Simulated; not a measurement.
**Relaxing ScRe2**

All numbers below come from an electronic-structure code, DFT PBE, scalar-relativistic, plane waves, PAW. Cutoff 420 eV, Γ-centred k mesh, Gaussian smearing, no spin polarisation in the final step.

ScRe2 was placed on the AlB2 structure type (P6/mmm, No. 191), with Sc in place of Al, Re in place of B, at a guessed volume.

```
Sc Re
1.0
     3.76983    0.00000    0.00000
    -1.88491    3.26477    0.00000
     0.00000    0.00000    4.07041
Sc Re
1 2
Direct
  0.00000 0.00000 0.00000
  0.33333 0.66667 0.50000
  0.66667 0.33333 0.50000
```

Steps on the 6×6×4 mesh (3 atoms). 7 of 7 steps are shown, and the free energy counts from the last. Trial steps that were taken back and renewals of the plane-wave basis can be among the rows.

| step | ΔF (meV/atom) | V (Å³/atom) | P (GPa) |
| --- | --- | --- | --- |
| 1 | 822.4 | 16.70 | 63.49 |
| 2 | 209.7 | 18.65 | 24.21 |
| 3 | 39.0 | 19.86 | 6.02 |
| 4 | 10.2 | 20.04 | 0.32 |
| 5 | 5.9 | 19.88 | -0.57 |
| 6 | 5.1 | 19.71 | -0.22 |
| 7 | 0.0 | 19.71 | 0.13 |

A final relaxation ran on a 12×12×12 mesh. The relaxed crystal, P6/mmm (No. 191):

```
Sc Re
1.0
     4.18948    0.00000    0.00000
    -2.09474    3.62819    0.00000
     0.00000    0.00000    3.93857
Sc Re
1 2
Direct
  0.00000 0.00000 0.00000
  0.33333 0.66667 0.50000
  0.66667 0.33333 0.50000
```

```json
{"Volume per atom": "19.96 Å³", "Density": "11.58 g/cm³", "Energy over the elements": "0.40 eV/atom", "Gap on the 12×12×12 mesh": "0 eV (a metal)"}
```

Energies over the elements count from the elements' standard structures at the same level, with no empirical corrections.

The final run used a 12×12×12 mesh on its 3-atom cell and 0.10 eV smearing. The k mesh leaves about 4 meV/atom of noise in metals. Spin–orbit coupling is left out.

A structure relaxed within its symmetry needn't be a true minimum.

Cost: 3 runs of about 1.2 core-minutes in all, on Arm Neoverse V2 (shared hosts).